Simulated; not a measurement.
input.yaml

```yaml
crystal:
  lattice:
    - [-1.5724323302, 1.5724323302, 1.5724323302]
    - [1.5724323302, -1.5724323302, 1.5724323302]
    - [1.5724323302, 1.5724323302, -1.5724323302]
  atoms:
    - { symbol: Os, position: [0.0, 0.0, 0.0] }
hamiltonian:
  xc: rpbe
  pseudopotentials:
    kind: paw
    paw:
      Os: "pseudopotentials/Os.paw"
basis:
  ecutwfc: 420
  fft_grid_basis: typed
kpoints:
  mp_grid: { grid: [16, 16, 16], shift: [0, 0, 0] }
magnetization:
  spin_polarized: false
scf:
  occupations: { method: fermi_dirac, width: 0.1 }
  lower_state_search: "off"
output:
  stress: true
```

Terminal output

```
Engine: dft, x86_64-unknown-linux-gnu
Pseudopotentials: kind: paw
Pseudopotential: Os, paw, valence charge 16, recommended cutoff 420 eV (normal) 
Functional definition: RPBE
  parameter kappa = 0.804
  parameter beta = 0.06672455060314922
  exchange = rpbe_x(kappa = kappa, mu = beta*pi^2/3)
  correlation = pbe_c(beta = beta)
Crystal: 1 atoms, lattice volume = 15.552 Å³
Basis set: ecut = 420 eV, 321 PW (Γ)
Bands: 12, of which v1, the nominal top of the filled ones, is band 8 counted from 1 (7 counted from 0)
Symmetry: 48 space group operations
Space group: Im-3m (ITA 229), of the structure as read, at distance tolerance 2.5e-5 Å
k-points: 145 of 4096
Non-local potential: Os, projectors of the file, l = 0: 3, l = 1: 2, l = 2: 2, l = 3: 1
PAW form: soft (Blöchl's): semilocal exchange-correlation on the pseudo side does not see the compensation charge
PAW frozen core: Os, regenerated for the run's functional, and the local potential with it (the file was generated under x = pbe(κ = 0.804, μ = 0.2195149727645171), c = pbe(β = 0.06672455060314922))
PAW one-centre angular grid: Os, 590 points (default); XC on 64 Gauss nodes
Initial density: superposition of atomic densities (neutral atoms: chi_scale 0, normalization atom), corrected by the library's trained network
Initial wavefunctions: pseudopotential atomic-orbital guess
Functional: x = rpbe, c = pbe(β = 0.06672455060314922)
SCF iter   1: F=—  HF=-11396.835613 eV  |F-HF|=—  |Δ(HF+E_count)|=         —  Δρ=4.84e-3  dr2=1.46e-3  ethr=1.77e-3  ⟨swp⟩=5.0  Hψ=8762  notcnv=0
SCF iter   2: F=—  HF=-11396.835731 eV  |F-HF|=—  |Δ(HF+E_count)|=   1.18e-4  Δρ=2.33e-3  dr2=1.72e-4  ethr=9.12e-6  ⟨swp⟩=2.3  Hψ=3613  notcnv=0
SCF iter   3: F=—  HF=-11396.836048 eV  |F-HF|=—  |Δ(HF+E_count)|=   3.17e-4  Δρ=7.30e-4  dr2=1.65e-5  ethr=1.07e-6  ⟨swp⟩=2.5  Hψ=2332  notcnv=0
SCF iter   4: F=—  HF=-11396.836080 eV  |F-HF|=—  |Δ(HF+E_count)|=   3.21e-5  Δρ=4.27e-5  dr2=8.90e-8  ethr=1.03e-7  ⟨swp⟩=2.0  Hψ=2325  notcnv=0
iter 5 did not close the SCF: its close was put off for the readings that it lacked (scf_convergence_deferred on its scf_iter line)
SCF iter   5: F=-11396.836080 eV  HF=-11396.836080 eV  |F-HF|=2.82e-9  |Δ(HF+E_count)|=   8.15e-8  Δρ=5.23e-6  dr2=3.91e-9  ethr=5.56e-10  ⟨swp⟩=2.2  Hψ=2547  notcnv=0
SCF iter   6: F=-11396.836080 eV  HF=-11396.836080 eV  |F-HF|=5.46e-12  |Δ(HF+E_count)|=   1.36e-9  Δρ=5.14e-7  dr2=5.19e-12  ethr=2.44e-11  ⟨swp⟩=1.7  Hψ=5220  notcnv=0
SCF 1 converged in 6 iterations: F = -11396.836080 eV  dr2 = 5.19e-12
SCF converged after 6 iterations
Free energy (F): -11396.836080 eV
Harris-Foulkes:  -11396.836080 eV  (|F-HF|=5.46e-12)
Internal energy: -11396.780968 eV  (E = F + TS)
E sigma→0 (E₀):  -11396.808524 eV
Entropy (-TS):   -0.055112 eV (-55.112 meV/atom)
Fermi energy:    23.239222 eV
--- Per-component energies (eV) ---
  E_band       = -106.313012
  E_kinetic    = 560.273086
  E_local      = -888.431513  (includes V_loc(G=0)·N_el)
  E_nonlocal   = -3.324520
  E_hartree    = 357.815806
  E_xc         = -265.733692
  E_vxc        = -282.260772  (∫ρ·V_xc dr)
  E_paw        = -9024.460101  (= ΣΔE_a)
  E_vpaw       = -208.200854  (= ΣTr[D̂ρ^β])
  E_aug_tail   = -0.000055  (compensation charges beyond the density's cutoff)
  E_ewald      = -2132.896221
  E_core_change = -0.023758  (= ΣΔE_core)
  E_smearing   = -0.055112  (= −TS)
  E_closure    = 0.000000  (closes the sum)
  Σ components = -11396.836080   (vs F -11396.836080, Δ=0.00e0)
--- Stress (GPa, compression-positive) ---
      -11.930060       0.000000       0.000000
       -0.000000     -11.930060      -0.000000
        0.000000      -0.000000     -11.930060
  P = ⅓ Tr σ = -11.9301 GPa (-119.301 kbar)
```

Cost: the RPBE equation of state behind this needed 3.5 s on 2 threads (processor not recorded). The program was a development build.
